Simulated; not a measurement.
Computed with DFT PBE, scalar-relativistic, plane waves, PAW. Cutoff 420 eV, Γ-centred meshes of about 0.25 Å⁻¹ or finer for metals and 0.3 Å⁻¹ for insulators (2π included), Gaussian smearing. No spin polarisation.

These are static total energies at zero pressure.

Two relaxed structures of Sc3PIr4:

A.

```
Sc P Ir
1.0
    -3.49386    3.49386    2.84865
     3.49386   -3.49386    2.84865
     3.49386    3.49386   -2.84865
Sc P Ir
3 1 4
Cartesian
  0.0000 3.4939 1.4243
  3.4939 0.0000 1.4243
  0.0000 0.0000 2.8486
  0.0000 0.0000 0.0000
  1.5607 1.5607 0.0000
  1.9331 1.9331 2.8486
  1.9331 -1.9331 2.8486
  -1.9331 1.9331 2.8486
```

B.

```
Sc P Ir
1.0
     3.22169    0.00000    0.00000
     0.00000    3.22169    0.00000
     0.00000    0.00000   12.39351
Sc P Ir
3 1 4
Direct
  0.00000 0.00000 0.24007
  0.00000 0.00000 0.50000
  0.00000 0.00000 0.75993
  0.00000 0.00000 0.00000
  0.50000 0.50000 0.11184
  0.50000 0.50000 0.36987
  0.50000 0.50000 0.63013
  0.50000 0.50000 0.88816
```

Question: Which form is favoured at zero pressure, and by what margin per atom?

Answer: B is lower, by 146 meV/atom. A has space group I4/mmm (No. 139), 17.4 Å³/atom and no gap on its mesh; B has space group P4/mmm (No. 123), 16.1 Å³/atom and no gap. Counting Ir or Sc atoms around P (for each partner element, those within 1.25 times its shortest distance or 1.15 times the sum of covalent radii, where it is the nearest in units of that sum or under 1.3; a plus sign parts groups by distance over the sum of covalent radii), A has P 4+2 and B has P 10. The denser one is the lower, and pressure would at first widen the difference. In A, around Sc on a site of symmetry -4m2 lie 2 Sc at 2.85 Å and 8 Ir at 2.86 Å; around P lie 4 Ir at 2.21 Å and 2 Sc at 2.85 Å; around Ir lie 1 P at 2.21 Å, 5 Sc at 2.73–2.86 Å and 2 Ir at 2.90 Å; 1 more site not described. In B, Sc on a site of symmetry 4mm is surrounded by 8 Ir at 2.78–2.79 Å, 1 P at 2.98 Å and 5 Sc at 3.22 Å; P is surrounded by 8 Ir at 2.67 Å, 2 Sc at 2.98 Å and 4 P at 3.22 Å; Ir on its first site has 4 P at 2.67 Å, 1 Ir at 2.77 Å, 4 Sc at 2.78 Å and 5 Ir at 3.20–3.22 Å; 2 more sites not described. Both come from trial cells of a structure search, whose lowest cell (Pmmm, 16.8 Å³/atom) lies 42 meV/atom below the lower of the two.

Spin–orbit coupling, which can matter for Ir, is left out. Trial moments fell under 0.15 μB along the way in I4/mmm and P4/mmm; another start might hold them. With atoms moved at random, B (by 42 meV/atom) fell into a lower structure. A had no clear such test and can be a saddle point. Some candidate types were left out of the draw beforehand, so a known form may be missing.

Wall-clock times, where recorded: PBE single point (2 runs, 8 atoms), 52 to 75 s each on one thread; PBE cell relaxation (3 runs, 8 atoms), 5.4 to 8.5 min each on one thread; PBE phonon run, 35 min on 3 threads. They ran on Intel Xeon at 2.5 GHz (Skylake/Cascade Lake). Launch command of the longest: `dft run input.yaml --threads 3 --pin off --max-ram 7680MiB --backend cpu --events-out ev --progress --plain --runs-dir out`. Each time covers all that its run computed. The hosts were shared, and the program was a development build.
